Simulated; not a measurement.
A relaxed cell of Cd3O2 is given with its symmetry left out. The cell was found from a proposed guess, not taken from experiment.

All numbers below come from DFT PBE, scalar-relativistic, plane waves, PAW. Cutoff 420 eV, Γ-centred mesh, Gaussian smearing, no spin polarisation.

```
Cd O
1.0
    -1.63411    1.63411    7.88987
     1.63411   -1.63411    7.88987
     1.63411    1.63411   -7.88987
Cd O
3 2
Direct
  0.67113 0.67113 0.00000
  0.32887 0.32887 0.00000
  0.00000 0.00000 0.00000
  0.17380 0.17380 0.00000
  0.82620 0.82620 0.00000
```

Formation energies are uncorrected and refer to the elements' standard structures at the same level (O₂ as a molecule).

Question: What space group does it have?

Answer: I4/mmm (No. 139). Conventional cell: a = 3.268 Å, c = 15.780 Å. Around Cd on a site of symmetry 4mm lie 5 O at 2.31–2.45 Å and 12 Cd at 3.27–3.55 Å; around Cd on a site of symmetry 4/mmm lie 2 O at 2.74 Å, 4 Cd at 3.27 Å and 8 Cd at 3.55 Å; O has 5 Cd at 2.31–2.45 Å and 1 Cd at 2.74 Å.

Question: What is its formation energy per atom?

Answer: −0.67 eV/atom.

Question: Is it a metal?

Answer: Yes, bands cross the Fermi level on the 14×14×14 mesh.

The last run used a 14×14×14 mesh for its 5-atom cell and Gaussian smearing of 0.10 eV. Symmetry constrained the relaxation, so the result can be a saddle point. Another cell of the same search, in R-3m, lies 98 meV/atom lower, so this cell isn't the stable form at this level.

Wall-clock times with 5 atoms in the input, where recorded: PBE single point (2 runs), 42 to 43 s each; PBE cell relaxation (3 runs), 40 s to 2.9 min each. They ran on one thread of Arm Neoverse V2. Launch command: `dft run input.yaml --threads 1 --pin off --max-ram 2560MiB --backend cpu --events-out ev --progress --plain --runs-dir out`. This isn't a like-for-like benchmark. The hosts were shared, so the times are rough. The program was a development build.
